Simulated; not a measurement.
# BeCl2: the cost of one run

Method: DFT LDA, scalar-relativistic, plane waves, PAW.

## Step 1: The structure to begin with

The structure is orthorhombic, space group Ibam (No. 72). The conventional cell has a = 5.285 Å, b = 9.807 Å, c = 5.227 Å, α = 90.00°, β = 90.00°, γ = 90.00°. Be (site symmetry 222) has 4 Cl at 2.03 Å as nearest neighbours. Cl (site symmetry m) has 2 Be at 2.03 Å as nearest neighbours.

As a file:

```xyz
6
Lattice="-2.6425 4.9035 2.6135 2.6425 -4.9035 2.6135 2.6425 4.9035 -2.6135" Properties=species:S:1:pos:R:3 pbc="T T T"
Be    0.0000    0.0000    1.3068
Be    0.0000    0.0000    3.9203
Cl    1.0940    1.0955    0.0000
Cl    1.5485    3.8080    2.6135
Cl    1.0940   -1.0955    2.6135
Cl    1.5485    5.9990    0.0000
```

Source of the structure: the Crystallography Open Database.

## Step 2: Probe: one point at the start

input.yaml reads:

```yaml
crystal:
  lattice:
    - [-2.6425, 4.9035, 2.6135]
    - [2.6425, -4.9035, 2.6135]
    - [2.6425, 4.9035, -2.6135]
  atoms:
    - { symbol: Be, position: [0.25, 0.25, 0.0] }
    - { symbol: Be, position: [0.75, 0.75, 0.0] }
    - { symbol: Cl, position: [0.11171, 0.207, 0.31871] }
    - { symbol: Cl, position: [0.88829, 0.793, 0.68129] }
    - { symbol: Cl, position: [0.38829, 0.707, 0.09529] }
    - { symbol: Cl, position: [0.61171, 0.293, 0.90471] }
basis:
  ecutwfc: 420
kpoints:
  mp_grid: { grid: [6, 6, 6] }
hamiltonian:
  xc: lda
scf:
  occupations: { method: gaussian, width: 0.1 }
output:
  forces: true
  stress: true
  eigenvalues: true
```

Run with:

```sh
$ dft run input.yaml --threads 2 --pin off --max-ram 2560MiB --backend cpu --events-out ev --progress --plain --runs-dir out
```

Q: Estimate wall time and peak memory on 2 threads of an Arm CPU, shared host.

About 7.5 s, with a peak of 0.41 GiB.
